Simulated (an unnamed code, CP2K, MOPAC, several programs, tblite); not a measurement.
What each method gives for InAs (4H polytype)

InAs built on the 4H polytype prototype, relaxed with r2SCAN in the unnamed code, was computed with several methods. Space group P6_3mc (No. 186), hexagonal; conventional cell a = 4.315 Å, c = 14.132 Å, 28.49 Å³ an atom. In is surrounded by 4 As at 2.64 Å; In is surrounded by 4 As at 2.64–2.65 Å; As is surrounded by 4 In at 2.64 Å; As is surrounded by 4 In at 2.64–2.65 Å. Computed, not measured; no magnetism was allowed, and whether the structure is a known phase isn't checked.

```yaml
crystal:
  lattice:
    - [4.31544, 0.00000, 0.00000]
    - [-2.15772, 3.73728, 0.00000]
    - [0.00000, 0.00000, 14.13188]
  atoms:
    - { symbol: In, position: [0.00000, 0.00000, 0.00014] }
    - { symbol: In, position: [0.33333, 0.66667, 0.24998] }
    - { symbol: In, position: [0.00000, 0.00000, 0.50014] }
    - { symbol: In, position: [0.66667, 0.33333, 0.74998] }
    - { symbol: As, position: [0.00000, 0.00000, 0.18716] }
    - { symbol: As, position: [0.33333, 0.66667, 0.43772] }
    - { symbol: As, position: [0.00000, 0.00000, 0.68716] }
    - { symbol: As, position: [0.66667, 0.33333, 0.93772] }
```

Gaps and times are for a single point on this cell; volume and bulk modulus come from each method's own relaxation or energy curve at fixed shape, which is too stiff where a cell has free coordinates or axes. Times are rough, from shared hosts (Arm Neoverse V1), and each method has its own mesh and cell size. A double dagger marks a value from a curve with shape and coordinates held. PM6 (MOPAC), PM7 (MOPAC), GFN2-xTB (tblite) treat a cluster of cells at its zone centre, which samples few k points: where these miss a band edge, the gap comes out too large for that reason alone. Gaps from k meshes are read at a limited set of points (mesh, symmetry points, PBE's band edges), so each method's own least gap may be somewhat smaller. xTB and the PM methods were fitted mostly to molecules, and can miss a solid's gap by electronvolts. Minimal bases can be far off for gaps. d marks a direct gap, i an indirect one (no mark: not told apart), a dash a value that wasn't computed or didn't pass its checks.

```json
{"method": "light PBE (260 eV, its own mesh)", "kind": "light plane-wave", "gap (eV)": "0", "own volume (Å³/atom)": "–", "bulk modulus (GPa)": "–", "atoms computed": "8", "processor time": "8.3 s"}
{"method": "PM6 (MOPAC)", "kind": "semi-empirical", "gap (eV)": "4.48", "own volume (Å³/atom)": "–", "bulk modulus (GPa)": "–", "atoms computed": "72"}
{"method": "PM7 (MOPAC)", "kind": "semi-empirical", "gap (eV)": "5.87", "own volume (Å³/atom)": "27.78‡", "bulk modulus (GPa)": "87‡", "atoms computed": "72"}
{"method": "GFN2-xTB (tblite)", "kind": "tight binding", "gap (eV)": "0.01", "own volume (Å³/atom)": "–", "bulk modulus (GPa)": "–", "atoms computed": "72"}
{"method": "PBE/SZV (CP2K)", "kind": "small basis", "gap (eV)": "0", "own volume (Å³/atom)": "30.93‡", "bulk modulus (GPa)": "48‡", "atoms computed": "8"}
{"method": "PBE", "kind": "semilocal", "gap (eV)": "0", "own volume (Å³/atom)": "29.61", "bulk modulus (GPa)": "48‡", "atoms computed": "8", "processor time": "65 s"}
{"method": "PBE/DZVP (CP2K)", "kind": "small basis", "gap (eV)": "0", "own volume (Å³/atom)": "29.99‡", "bulk modulus (GPa)": "48‡", "atoms computed": "8"}
{"method": "r2SCAN", "kind": "semilocal", "gap (eV)": "0.11 d", "own volume (Å³/atom)": "28.49", "bulk modulus (GPa)": "56‡", "atoms computed": "8", "processor time": "2.2 min"}
```

Against r2SCAN (0.11 eV) the nearest gap at the points sampled is that of GFN2-xTB (tblite) (-0.10 eV) and the farthest that of PM7 (MOPAC) (+5.76 eV). r2SCAN is only a yardstick of convenience: semilocal gaps usually lie below measured ones, which GLLB-SC and hybrids aim to mend.

Volumes against r2SCAN's: PBE +3.9 %.

Runs without a result: GFN1-xTB (tblite) (single point).

With PBE the bands overlap or touch, or nearly. Semilocal functionals can close a real gap, so this doesn't show a metal; small gaps of other methods may in turn close between the points read or with spin-orbit coupling, and the solid may be a semimetal.

No spin-orbit coupling is included; it can move band edges with weight on the heavy atoms by tenths of an eV.
